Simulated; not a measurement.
# Band structure of CuF₂

```
Cu F
1.0
     3.19258    0.00000    0.00000
    -1.59629    2.76486    0.00000
     0.00000    0.00000    4.96186
Cu F
1 2
Direct
  0.00000 0.00000 0.00000
  0.33333 0.66667 0.18516
  0.66667 0.33333 0.81484
```

Atom numbers follow the list: Cu1, F2, F3.

Conventional cell: a = 3.193 Å, b = 3.193 Å, c = 4.962 Å, α = 90.00°, β = 90.00°, γ = 120.00°. Cu (atom 1) has 6 F at 2.06 Å as nearest neighbours. F (atom 2) is surrounded by 3 Cu at 2.06 Å.

The structure comes from a relaxation in the same program, started in the CdI2 type, and has space group P-3m1. Whether it is a known phase or the ground state wasn't checked.

Method: DFT, PBE, all-electron LAPW, scalar-relativistic.

The runs use a Γ-centred 16×16×9 k mesh, Fermi–Dirac smearing of 0.08 eV, basis error target 1 meV/atom, no spin polarisation.

Points in fractions of the reciprocal vectors of this cell: Γ (0, 0, 0), M (0.5, 0, 0), K (0.333, 0.333, 0), A (0, 0, 0.5), L (0.5, 0, 0.5), H (0.333, 0.333, 0.5). The path joins them by straight lines in the order Γ–M–K–Γ–A–L–H–A–L; legs that retrace an earlier one aren't tabulated. Energies are in eV from the Fermi level.

(1) Metal or insulator at this level of theory?

(2) Tabulate bands 14 to 19, counted from the lowest band of the run, along the path.

Results:

(1) No gap opens: metallic or semimetallic.

(2) 
```csv
k (1/Å),point,band 14,band 15,band 16,band 17,band 18,band 19
0.00,Γ,-1.56,-0.94,0.17,0.17,3.42,8.33
0.28,,-1.46,-0.96,-0.01,0.12,3.96,8.77
0.57,,-1.35,-1.09,-0.32,0.05,5.29,9.86
0.85,,-1.34,-1.28,-0.44,0.05,6.90,10.20
1.14,M,-1.40,-1.31,-0.45,0.06,8.05,9.33
1.30,,-1.38,-1.27,-0.45,0.01,8.11,9.49
1.46,,-1.34,-1.19,-0.46,-0.13,8.26,9.94
1.63,,-1.27,-1.16,-0.43,-0.27,8.44,10.57
1.79,K,-1.20,-1.20,-0.37,-0.37,8.54,11.28
2.12,,-1.31,-1.14,-0.42,-0.23,7.69,10.62
2.45,,-1.22,-1.15,-0.34,-0.07,5.80,10.31
2.78,,-1.42,-0.97,-0.05,0.10,4.12,8.91
3.10,Γ,-1.56,-0.94,0.17,0.17,3.42,8.33
3.26,,-1.56,-0.94,0.17,0.17,3.54,7.99
3.42,,-1.56,-0.94,0.17,0.17,3.88,7.31
3.58,,-1.56,-0.94,0.18,0.18,4.33,6.64
3.74,A,-1.56,-0.94,0.18,0.18,4.58,6.31
4.02,,-1.47,-0.96,-0.03,0.13,5.04,6.65
4.31,,-1.35,-1.08,-0.37,0.05,6.19,7.52
4.59,,-1.33,-1.28,-0.48,0.04,7.51,8.61
4.87,L,-1.40,-1.30,-0.47,0.05,8.24,9.30
5.04,,-1.38,-1.27,-0.47,0.01,8.31,9.43
5.20,,-1.33,-1.20,-0.45,-0.11,8.49,9.78
5.37,,-1.26,-1.17,-0.39,-0.23,8.70,10.17
5.53,H,-1.20,-1.20,-0.32,-0.32,8.80,10.36
5.86,,-1.30,-1.15,-0.43,-0.18,8.16,9.39
6.19,,-1.24,-1.15,-0.41,-0.04,6.63,7.89
6.51,,-1.43,-0.97,-0.08,0.11,5.19,6.76
6.84,A,-1.56,-0.94,0.18,0.18,4.58,6.31
```

Time and hardware: the run behind this (3 atoms in its input) took 72 s of wall time on one thread (processor not recorded). The program was a development build.
